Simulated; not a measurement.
All numbers below come from DFT PBE, scalar-relativistic, plane waves, PAW. All cells share a 420 eV cutoff and Γ-centred k meshes spaced about 0.3 Å⁻¹ or finer (0.25 for metals, 2π included). No spin polarisation.

Temperature and zero-point effects are left out.

Compare these two cells of GeBr4, each relaxed at this level.

A.

```xyz
5
Lattice="6.4943 0.0000 0.0000 0.0000 6.4943 0.0000 0.0000 0.0000 6.4943" Properties=species:S:1:pos:R:3 pbc="T T T"
Ge    3.2472    3.2472    3.2472
Br    4.5778    4.5778    4.5778
Br    1.9165    1.9165    4.5778
Br    1.9165    4.5778    1.9165
Br    4.5778    1.9165    1.9165
```

B.

```xyz
10
Lattice="9.0470 0.0000 0.0000 -4.5235 7.8349 0.0000 0.0000 0.0000 7.1528" Properties=species:S:1:pos:R:3 pbc="T T T"
Ge    4.5235    2.6116    4.4826
Ge    0.0000    5.2233    0.9062
Br    4.5235    2.6116    6.7826
Br    2.6447    1.5269    3.6957
Br    4.5235    4.7811    3.6957
Br    6.4023    1.5269    3.6957
Br    0.0000    5.2233    3.2062
Br    0.0000    3.0538    0.1193
Br   -1.8788    6.3080    0.1193
Br    1.8788    6.3080    0.1193
```

Question: Which is lower in energy, and by how much?

Answer: They are level within the accuracy (3 meV/atom apart, with B the lower in these runs). A has space group P-43m (No. 215), 54.8 Å³/atom and a gap of 2.91 eV on its mesh; B has space group P6_3mc (No. 186), 50.7 Å³/atom and a gap of 2.92 eV. Counting Br atoms around Ge (those within 1.25 times the shortest such distance or 1.15 times the sum of covalent radii), A and B both have Ge 4. Both come from trial cells of a structure search. The part of the Crystallography Open Database at hand lists GeBr4 in space groups No. 14, 205; no cell shown has one of them.

Weakly bound directions are ill-defined at this level, which has no dispersion term (P-43m, P6_3mc), and this can change margins and order among such cells. Kohn–Sham gaps at this level usually fall short of measured ones. Cells relaxed within their symmetry can be saddle points.

Timing: of two of the runs behind this (PBE cell relaxation; inputs of 5 to 10 atoms), the shorter took 13 s of wall time and the longer 42 s, on one thread of Intel Xeon at 2.7 GHz. Launch command: `dft run input.yaml --threads 1 --pin off --max-ram 2560MiB --backend cpu --events-out ev --progress --plain --runs-dir out`. The hosts were shared, so the times are rough. The program was a development build.
